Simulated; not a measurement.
An ordered 6-atom cell of Si₂Sn on the diamond lattice (P-3m1), relaxed with r2SCAN, was run under altered settings. All numbers are computed, without spin polarisation but where a row says otherwise.

```
CELL_PARAMETERS angstrom
4.12036 0.00000 0.00000
-2.06018 3.56833 0.00000
0.00000 0.00000 10.08452
ATOMIC_POSITIONS crystal
Si 0.66667 0.33333 0.53495
Si 0.33333 0.66667 0.23219
Sn 0.00000 0.00000 0.86006
Si 0.33333 0.66667 0.46505
Sn 0.00000 0.00000 0.13994
Si 0.66667 0.33333 0.76781
```

The base run's other keys:
```yaml
kpoints:
  mp_grid: { grid: [6, 6, 2] }
hamiltonian:
  xc: hse06
scf:
  occupations: { method: fermi_dirac, width: 0.02 }
  n_extra_bands: 5
```

It takes 24 iterations with 2877 plane waves at 420 eV and 14 k points, and leaves a mean stress of -0.29 GPa. The gap over this mesh is 0.618 eV. It ran on 4 threads of Arm Neoverse N1, with other jobs on the host.

Outcomes, with energy and stress as changes against the base:
```csv
setting,outcome,ΔF (meV/atom),Δ mean stress (GPa),gap on the mesh (eV),iterations,wall time
scf.exx.singularity: wigner_seitz,converged,0.0,0.0,0.618,24,66 s
"PBE hybrid, exx coeff 0.05, unscreened",converged,–,+1.4,0.285,20,61 s
basis.ecutwfc: 500,converged,-0.5,0.0,0.618,24,95 s
```
A dash marks a value that wasn't obtained or can't be compared. Stress is positive in compression. The base took 65 s. The base's mesh is coarse for a hybrid, so its own values aren't converged.

- PBE hybrid, exx coeff 0.05, unscreened. That is 5 % exact exchange, at all ranges, against HSE06's 25 % screened at 0.208 1/Å. The mean stress moves by +1.4 GPa and the gap on the mesh by -0.333 eV (to 0.285). Totals of different functionals aren't comparable.

Within 1 meV an atom, 0.1 GPa and 0.005 eV of the base stay: scf.exx.singularity: wigner_seitz; basis.ecutwfc: 500.

Spin-orbit coupling is left out, which matters wherever the heavy atoms make up the band edges.

The program warns that its thresholds are loose for a hybrid's stress.

The meshes of the hybrids are coarse, so their gaps aren't converged to the digits shown.
